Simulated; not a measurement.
# Competing defect configurations in monoclinic HfO2, charge +1

Calculated with an electronic-structure code (density functional theory, PAW, plane waves); no spin–orbit coupling unless a column names it. Supercell Hf32O63Cl, charge +1, a = 10.192 Å, b = 10.353 Å, c = 10.541 Å, α = 90.00°, β = 99.61°, γ = 90.00°, the single k point (¼, ¼, ¼) without its symmetry partners. All starts hold the same atoms, so total energies compare directly. Each was relaxed with PBEsol in a fixed cell; other functionals are single points on PBEsol atoms.

Starts (places in fractions of the cell):
- start 1: Cl started on an O site at (0.464, 0.419, 0.580)
- start 2: Cl started on an O site at (0.276, 0.629, 0.510)

Problem. Which start is likely to end lowest, and by about how much?

Solution. PBEsol: start 1, by 0.78 eV over the next; HSE06: start 1, by 0.83 eV over the next.

| start | PBEsol energy above the lowest (eV) | HSE06 energy above the lowest (eV) | moment (μB; PBEsol, HSE06) | nearest atoms at the end (Å) |
| --- | --- | --- | --- | --- |
| start 1 | 0.00 | 0.00 | 0 (no spin) | Hf 2.39, Hf 2.40, Hf 2.58, O 2.60 |
| start 2 | 0.78 | 0.83 | 0 (no spin) | Hf 2.37, Hf 2.42, Hf 2.51, Hf 2.54 |

The functionals agree on the lowest. By HSE06 the Boltzmann weight of the second against the lowest is about 6e-05 at 1000 K, before site counts and vibrations.

Nearest atoms count from the first placed atom, else from the first vacant site. Each end is a point of small forces, not tested as a minimum, and a lower structure may exist that no start reached.

Timing: 5 timed runs behind this (inputs of 96 atoms) needed 6.6 to 82 s of wall time each (median 17 s), on one NVIDIA GB200 or GB300 GPU, with 8 threads of Arm Neoverse V2. Of these: PBEsol relaxation (2 runs), 6.6 to 17 s each; HSE06 single point (2 runs), 51 to 82 s each. Each time covers all that its run computed. The hosts were shared with other jobs. The program was a development build.
